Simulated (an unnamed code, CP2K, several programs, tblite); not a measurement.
Energy against volume for Sn3GeTe4, ordered on the rocksalt lattice (Pm-3m) with 8 atoms a cell, at fixed shape and fractional coordinates, computed by several methods (PBE and r2SCAN, where shown, with plane waves in the unnamed code); the cell shown is that of r2SCAN. The symmetry is Pm-3m (No. 221, cubic); a = 6.270 Å in the conventional setting, 30.81 Å³ an atom. Ge is surrounded by 6 Te at 3.13 Å; Te is surrounded by 6 Sn at 3.13 Å; Sn is surrounded by 6 Te at 3.13 Å; Te is surrounded by 4 Sn at 3.13 Å and 2 Ge at 3.13 Å. No spin polarisation. The prototype was imposed, so other structures may be more stable. Energies count from each curve's lowest point; fits are third-order Birch-Murnaghan.

Space group Pm-3m (No. 221). a = 6.270 Å, b = 6.270 Å, c = 6.270 Å, α = 90.00°, β = 90.00°, γ = 90.00°
```tsv
atom	site	symmetry	x	y	z
Ge	1a	m-3m	0.0000	0.0000	0.0000
Te	1b	m-3m	0.5000	0.5000	0.5000
Sn	3c	4/mm.m	0.5000	0.5000	0.0000
Te	3d	4/mm.m	0.0000	0.0000	0.5000
```

**Question.** r2SCAN, on the shape of its own relaxed cell, gives

| V (Å³/atom) | E (meV/atom) |
| --- | --- |
| 28.961 | 17.98 |
| 29.886 | 4.18 |
| 30.810 | 0.00 |
| 31.734 | 3.94 |
| 32.659 | 14.71 |

What equilibrium volume and bulk modulus follow?

**Answer.** V₀ = 30.80 Å³ an atom and B₀ = 47 GPa.

**Question.** PBE, on the shape of its own relaxed cell, gives
```tsv
V (Å³/atom)	E (meV/atom)
29.513	17.06
30.455	4.05
31.396	0.00
32.338	3.53
33.280	13.39
```
What equilibrium volume and bulk modulus follow?

**Answer.** V₀ = 31.40 Å³ an atom and B₀ = 43 GPa.

GFN1-xTB (tblite), on the shape of the cell shown, as a cluster of 64 atoms at the zone centre:
```csv
V (Å³/atom),E (meV/atom)
27.113,0.00
28.961,106.78
30.810,257.06
32.659,432.23
34.507,619.56
```
The lowest point is an end point, so the minimum isn't bracketed.

PBE/SZV (CP2K), on the shape of the cell shown:
```tsv
V (Å³/atom)	E (meV/atom)
27.113	307.77
28.961	151.55
30.810	57.95
32.659	11.33
34.507	0.00
```
The lowest point is an end point, so the minimum isn't bracketed.

**Question.** PBE/DZVP (CP2K), on the shape of the cell shown, gives
```csv
V (Å³/atom),E (meV/atom)
27.113,132.49
28.961,45.73
30.810,5.75
32.659,0.00
34.507,19.40
```
What equilibrium volume and bulk modulus follow?

**Answer.** V₀ = 32.09 Å³ an atom and B₀ = 41 GPa.

Wall times, where recorded: PBE single point in the unnamed code (5 runs, 8 atoms), 5.4 to 6.1 s each on 2 threads; r2SCAN single point in the unnamed code (5 runs, 8 atoms), 11 to 12 s each on 2 threads. They ran on Arm Neoverse V1. Each time covers all that its run computed. The hosts were shared, so the times are rough. The unnamed code was a development build.
